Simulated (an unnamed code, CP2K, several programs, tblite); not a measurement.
Energy against volume for AlGaN2 as one 8-atom ordering (I4_1/amd) on the rocksalt lattice, at fixed shape and fractional coordinates, computed by several methods (PBE and r2SCAN, where shown, with plane waves in the unnamed code); the cell shown is that of r2SCAN. With free coordinates or axes held, a curve is too stiff, and on another method's shape its minimum isn't the method's own volume. The symmetry is I4_1/amd (No. 141, tetragonal); conventional cell a = 4.129 Å, c = 8.281 Å, 8.82 Å³ an atom. Al has 6 N at 2.02–2.07 Å; N has 3 Al at 2.02–2.07 Å and 3 Ga at 2.07–2.12 Å; Ga has 6 N at 2.07–2.12 Å. The cell comes from a prototype generator: it can be a known phase or a hypothetical one. Spin polarisation is off. Energies count from each curve's lowest point; fits are third-order Birch-Murnaghan.

```
CELL_PARAMETERS angstrom
-2.06444 2.06444 4.14070
2.06444 -2.06444 4.14070
2.06444 2.06444 -4.14070
ATOMIC_POSITIONS crystal
Al 0.75000 0.25000 0.50000
N 0.50598 0.00598 0.50000
Al 0.00000 0.00000 0.00000
N 0.75598 0.75598 0.00000
Ga 0.25000 0.75000 0.50000
N 0.99402 0.49402 0.50000
Ga 0.50000 0.50000 0.00000
N 0.24402 0.24402 0.00000
```

GFN1-xTB (tblite), on the shape of the cell shown, as a cluster of 64 atoms at the zone centre:
```tsv
V (Å³/atom)	E (meV/atom)
7.765	605.71
8.294	396.07
8.824	209.22
9.353	79.54
9.882	0.00
```
This method gives a far smaller gap than DFT in a full basis, or none.
The lowest point is an end point, so the minimum isn't bracketed.

light PBE (260 eV, its own mesh), on the shape of the cell shown:
```csv
V (Å³/atom),E (meV/atom)
8.118,76.95
8.471,21.47
8.824,0.00
9.177,8.14
9.530,24.80
9.882,52.23
```
The points scatter about a smooth fit, as a low cutoff and a light mesh can make them, so no fit is quoted.

Problem. PBE/DZVP (CP2K), on the shape of the cell shown, gives
```tsv
V (Å³/atom)	E (meV/atom)
7.765	193.97
8.294	63.80
8.824	5.54
9.353	0.00
9.882	33.10
```
What equilibrium volume and bulk modulus follow?

Solution. V₀ = 9.15 Å³ an atom and B₀ = 226 GPa.

Problem. PBE, on the shape of its own relaxed cell, gives

| V (Å³/atom) | E (meV/atom) |
| --- | --- |
| 8.546 | 26.37 |
| 8.819 | 6.23 |
| 9.091 | 0.00 |
| 9.364 | 5.61 |
| 9.637 | 21.28 |

What equilibrium volume and bulk modulus follow?

Solution. V₀ = 9.09 Å³ an atom and B₀ = 231 GPa.

r2SCAN, on the shape of its own relaxed cell:
```
V (Å³/atom)  E (meV/atom)
      8.294         28.75
      8.559          6.80
      8.824          0.00
      9.088          6.14
      9.353         23.35
```
V₀ = 8.82 Å³ an atom and B₀ = 261 GPa.

Spin-orbit coupling is left out.

Wall times, where recorded: PBE single point in the unnamed code (11 runs, 8 atoms), 1.3 to 8.4 s each on 2 threads; r2SCAN single point in the unnamed code (5 runs, 8 atoms), 20 to 22 s each on 2 threads. They ran on Arm Neoverse N1. Each time covers all that its run computed. The hosts were shared, and the unnamed code was a development build.
